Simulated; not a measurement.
Energy, volume and coordination in Zr3PdSe4

Theory: DFT PBE, scalar-relativistic, plane waves, PAW. Settings: cutoff 420 eV, Γ-centred meshes spaced at most about 0.3 Å⁻¹, and about 0.25 Å⁻¹ or finer for metals (2π included), Gaussian smearing. No spin polarisation.

All energies are static (0 K, no zero-point motion). Rows are sorted by volume; energies count from the lowest form computed. Coordination counts Se atoms around Pd and Zr (those within 1.25 times the shortest such distance or 1.15 times the sum of covalent radii, 1.27 where that leaves under three; a plus sign parts nearer from farther groups).

```tsv
row	form	source	atoms	coordination	V (Å³/atom)	gap on mesh (eV)	ΔE (meV/atom)
1	R-3m	invented	8	Zr 8, Pd 8	18.8	0.09	23
2	I-43m	invented	8	Zr 8, Pd 4+4	18.9	0	104
3	P4/mmm	invented	8	Zr 8, Pd 8	19.0	0	?
4	P6_3/mmc	invented	16	Zr 6, Pd 6	20.2	0	33
5	P-6m2	invented	8	Zr 6, Pd 6	20.3	0	0
6	Cmmm	invented	8	Zr 6, Pd 6	20.6	0	143
```

The cell of row 3:

```
Zr Pd Se
1.0
     3.37515    0.00000    0.00000
     0.00000    3.37515    0.00000
     0.00000    0.00000   13.32935
Zr Pd Se
3 1 4
Direct
  0.50000 0.50000 0.23863
  0.50000 0.50000 0.50000
  0.50000 0.50000 0.76137
  0.50000 0.50000 0.00000
  0.00000 0.00000 0.86870
  0.00000 0.00000 0.13130
  0.00000 0.00000 0.37699
  0.00000 0.00000 0.62301
```

**Question.** Estimate the missing energy, and say where the row ranks.

**Answer.** 117 meV/atom, which puts it above row 2 and below row 6. Counting Se atoms around Pd and Zr, row 3 has Zr 8, Pd 8 and the lowest form (row 5) has Zr 6, Pd 6.

An observed structure of this formula, if there is one, may be missing.

For metals, differences of a few meV/atom aren't resolved. Kohn–Sham gaps at this level usually fall short of measured ones. Cells relaxed within their symmetry can be saddle points. Some structure types and database cells were kept out of the candidates from the start, so a known form may be missing.

Coordination number sorts these forms by volume but not by energy. All the eightfold cells are denser than the sixfold ones, yet both groups span low and high energies. Row 3 has the same counts as R-3m, which lies only 23 meV/atom above the lowest form, so its 117 meV/atom can't be put down to eightfold coordination as such.

The arrangement of the metals probably matters more. With selenide counted as Se²⁻, the composition is electron-rich and leaves electrons for Zr 4d states, so Zr–Zr and Zr–Pd bonding can compete with Zr–Se bonding. In row 3, Pd occupies whole layers inside a nearly cubic Se framework, where its Se neighbours are distant for a late transition metal with a nearly full d shell. This suggests weak Pd–Se bonding that metal–metal contacts only partly offset.

Pressure should favour R-3m over P-6m2, given its smaller volume. The ranking doesn't show whether any form would survive decomposition into other Zr–Pd–Se phases.
